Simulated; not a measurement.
## Phases of GaAs at 31 GPa

Structure types of GaAs are relaxed in primitive cells with their symmetry kept at 31 GPa, on PAW files; LAPW relaxes the small cells further and takes the PAW cell for the others (marked *). The enthalpy is E + pV at zero temperature, without zero-point motion. Only the types listed were tried, and differences under about 5 meV/atom are mesh noise. The real phase may be another.

All numbers are PBE results (scalar-relativistic) from the program, with Fermi–Dirac smearing of 0.05 eV, no spin polarisation. Methods: LAPW: all electrons, basis error target 0.5 meV/atom; PAW: frozen-core files, cutoff 420 eV.

k meshes: rocksalt 14×14×14, CsCl 14×14×14, zincblende 13×13×13, wurtzite 10×10×5, NiAs 11×11×6.

Order the types by LAPW enthalpy, lowest first.
A. rocksalt
B. wurtzite
C. zincblende
D. NiAs
E. CsCl

A (0 meV/atom), D (48 meV/atom), E (93 meV/atom), C (299 meV/atom), B (307 meV/atom).

```json
{"start type": "rocksalt", "ends as": "rocksalt, Fm-3m", "a, b, c (Å)": "4.967, 4.967, 4.967", "V (Å³/atom)": "15.32", "H − H(lowest), LAPW (meV/atom)": "0.0", "same, PAW": "0.0"}
{"start type": "CsCl", "ends as": "CsCl, Pm-3m", "a, b, c (Å)": "3.081, 3.081, 3.081", "V (Å³/atom)": "14.62", "H − H(lowest), LAPW (meV/atom)": "93.5", "same, PAW": "93.4"}
{"start type": "zincblende", "ends as": "zincblende, F-43m", "a, b, c (Å)": "5.247, 5.247, 5.247", "V (Å³/atom)": "18.06", "H − H(lowest), LAPW (meV/atom)": "298.6", "same, PAW": "299.8"}
{"start type": "wurtzite*", "ends as": "wurtzite, P6_3mc", "a, b, c (Å)": "3.686, 3.686, 6.132", "V (Å³/atom)": "18.04", "H − H(lowest), LAPW (meV/atom)": "307.5", "same, PAW": "308.7"}
{"start type": "NiAs*", "ends as": "NiAs, P6_3/mmc", "a, b, c (Å)": "3.418, 3.418, 6.080", "V (Å³/atom)": "15.38", "H − H(lowest), LAPW (meV/atom)": "47.5", "same, PAW": "47.5"}
```

Split the lead of rocksalt over NiAs into energy and pV.

For NiAs less rocksalt: ΔE = +35.9 meV/atom, and p·ΔV = 31 GPa × +0.0599 Å³ × 6.242 meV/(GPa·Å³) = +11.6 meV/atom, together 47.5 meV/atom. rocksalt wins on both counts.

Timing: 10 timed runs behind this (inputs of 2 to 4 atoms) took 10 s to 2.2 min of wall time each (median 51 s), on one thread of Arm Neoverse V2. Launch command: `dft run input.yaml --threads 1 --pin off --max-ram 3584MiB --backend cpu --events-out ev --progress --plain --runs-dir out`. The hosts were shared with other jobs. The program was a development build.
